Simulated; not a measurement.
## Gd2SeO2 in the Ce2O2S-type structure

Computed with an electronic-structure code (plane waves, PAW, 420 eV cutoff): PBE, scalar-relativistic, collinear spin, Γ-centred 8×4×4 mesh, 0.05 eV Gaussian smearing. The datasets are the program's generated set soft_2.

```xyz
10
Lattice="3.9055 0.0000 0.0000 -3.9055 6.7598 -0.0002 0.0000 -0.0002 6.9107" Properties=species:S:1:pos:R:3 pbc="T T T"
Gd    0.0000    2.2543    2.0036
Gd    1.9527    1.1254    4.9070
O     0.0000    2.2525    4.3222
O     1.9527    1.1273    2.5883
Se   -3.9055    6.7597    6.9105
Gd   -1.9527    5.6343    2.0035
Gd    0.0000    4.5053    4.9069
O    -1.9527    5.6324    4.3222
O     0.0000    4.5072    2.5883
Se   -1.9527    3.3798    6.9106
```

The start was a prototype's sites filled with these elements; the Crystallography Open Database holds the compound in this structure.

Magnetic state: antiferromagnetic, site spin moments Gd 6.79, -6.79 μB.

Cell and atoms are those of this level's equilibrium.

The cell has space group P-3m1 (read at 0.01 Å). In it the stress is 0.01, -0.01, 0.00, 0.00, 0.00, 0.00 GPa and the largest force component 0.002 eV/Å. Each change below starts from this cell, without further relaxation. Stress is in GPa, positive in compression, in the order xx, yy, zz, yz, xz, xy; energies are counted from the cell above.

Q: What happens when atom 3 (O) is moved by 0.20 Å along z?

A: The energy changes by 148.1 meV per cell, and the force on it along the shift is -1.371 eV/Å (−F/u = 6.85 eV/Å²). Stress: 0.15, 0.12, -0.11, 0.01, 0.00, 0.00. The gap on the mesh goes from 1.68 eV to 1.52 eV.
| atom | Fx (eV/Å) | Fy | Fz |
| --- | --- | --- | --- |
| Gd1 | 0.000 | 0.083 | 0.002 |
| Gd2 | 0.000 | -0.113 | 0.500 |
| O3 | 0.000 | 0.042 | -1.371 |
| O4 | 0.000 | 0.270 | 0.140 |
| Se5 | 0.000 | -0.038 | 0.208 |
| Gd6 | 0.000 | -0.077 | -0.087 |
| Gd7 | 0.000 | 0.107 | 0.267 |
| O8 | 0.000 | -0.031 | -0.077 |
| O9 | 0.000 | -0.279 | 0.094 |
| Se10 | 0.000 | 0.037 | 0.324 |
In a harmonic crystal the energy would rise by −½F·u = ½ × 6.85 × 0.20² eV = 137.1 meV, close to the run's value; the rest is anharmonic or numerical.

Q: One atom was moved along a Cartesian axis, and these forces appeared. Which atom, and about how far?
```tsv
atom	Fx (eV/Å)	Fy	Fz
Gd1	0.000	0.228	0.275
Gd2	0.000	1.047	-0.122
O3	0.000	0.006	0.010
O4	0.000	-0.224	-0.064
Se5	0.000	0.192	0.125
Gd6	0.000	-0.173	-0.296
Gd7	0.000	-2.176	0.206
O8	0.000	0.551	-0.151
O9	0.000	0.396	0.066
Se10	0.000	0.153	-0.048
```

A: Atom 7 (Gd) is moved by 0.20 Å along y; the energy changes by 223.0 meV per cell.

Q: What stress follows from an engineering strain of 3 % in xy, atoms carried along?

A: 0.10, 0.09, 0.04, -0.03, -0.01, -1.73 GPa; the energy changes by 29.5 meV per cell. The gap on the mesh goes from 1.68 eV to 1.61 eV.
```tsv
atom	Fx (eV/Å)	Fy	Fz
Gd1	-0.039	0.008	0.000
Gd2	0.039	-0.008	0.000
O3	-0.137	0.011	-0.003
O4	0.137	-0.011	0.003
Se5	0.000	0.000	0.000
Gd6	-0.039	0.008	0.000
Gd7	0.039	-0.008	0.000
O8	-0.137	0.011	-0.003
O9	0.137	-0.011	0.003
Se10	0.000	0.000	0.000
```
The change of the stress over the strain gives a clamped-atom stiffness of about 58 GPa for this component.
In a harmonic crystal the energy would rise by V(½Cε² − σ₀ε), with σ₀ the stress of the unstrained cell, = 29.5 meV, which matches.

Q: What stress follows from an engineering strain of 3 % in zz, atoms carried along?

A: -2.03, -2.03, -5.12, 0.00, 0.00, 0.00 GPa; the energy changes by 90.8 meV per cell. The gap on the mesh goes from 1.68 eV to 1.48 eV.
```
atom  Fx (eV/Å)      Fy      Fz
 Gd1      0.000   0.002   0.155
 Gd2      0.000  -0.002  -0.155
  O3      0.000   0.002  -0.055
  O4      0.000  -0.002   0.055
 Se5      0.000   0.000   0.000
 Gd6      0.000   0.002   0.155
 Gd7      0.000  -0.002  -0.155
  O8      0.000   0.002  -0.055
  O9      0.000  -0.002   0.055
Se10      0.000   0.000   0.000
```
The change of the stress over the strain gives a clamped-atom stiffness of about 171 GPa for this component, a secant value that lies under the elastic constant in tension and over it in compression, by several per cent for each per cent of strain.
In a harmonic crystal the energy would rise by V(½Cε² − σ₀ε), with σ₀ the stress of the unstrained cell, = 87.6 meV, close to the run's value; the rest has the sign of the anharmonic part, which a secant stiffness overstates.

Semilocal functionals without a U place occupied f levels too high and empty ones too low, so gaps that touch them come out too small. For elements this heavy, spin–orbit coupling would shift levels and gaps; it isn't included here. The run wasn't fully tested for a lower electronic state. Site moments are of spin, integrated over atomic spheres.

Run times: 5 timed runs behind this (inputs of 10 atoms) took 43 s to 3.2 min of wall time each (median 69 s), on 4 threads of Arm Neoverse V1. Launch command: `dft run input.yaml --threads 4 --pin off --max-ram 8192MiB --backend cpu --events-out ev --progress --plain --runs-dir out`. The hosts were shared, and the program was a development build.
